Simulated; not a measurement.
**Ge: reading a single point**

```
Ge
1.0
     4.37304   -0.04823   -0.07936
    -0.04823    4.29832   -0.11644
    -0.07610   -0.11166    4.11215
Ge
4
Direct
  0.00943 0.54985 0.47357
  0.51321 0.03488 0.49748
  0.98949 0.97263 0.97836
  0.48691 0.54270 0.02111
```

Single point with PBEsol, spin-orbit coupling. Cutoff 420 eV, PAW datasets, 4×4×5 (shifted by 0.5, 0, 0 steps) k mesh, fermi-dirac filling (width 0.1 eV).

The state carries no moments; the state need not be the lowest.

Q: Which atom feels the largest force, and which way?

A: The largest is on Ge2: 0.42 eV/Å, components (0.07, 0.41, 0.07). It makes 146° with the line to a nearest neighbour, Ge4 at 2.80 Å, pointing away from it.

Q: Is there a gap?

A: It is a metal, with about 1.4 states/eV a cell as the mean within 0.25 eV of the Fermi level, mostly Ge p (83 %) and Ge s (13 %).

Q: What does the stress say?

A: The pressure is -1.4 GPa (compression positive), so with the atoms held at these fractions the cell would first shrink. The principal stresses -4.2, -1.0, 1.1 GPa differ, so its shape would change too.

Origin: a known structure type with other elements, at an estimated volume, so it need not be a known compound. Caveats: the k mesh is coarse if the cell is a metal.

Cost: the run behind this (4 atoms in its input) took 79 s on 2 threads (processor not recorded). The program was a development build.
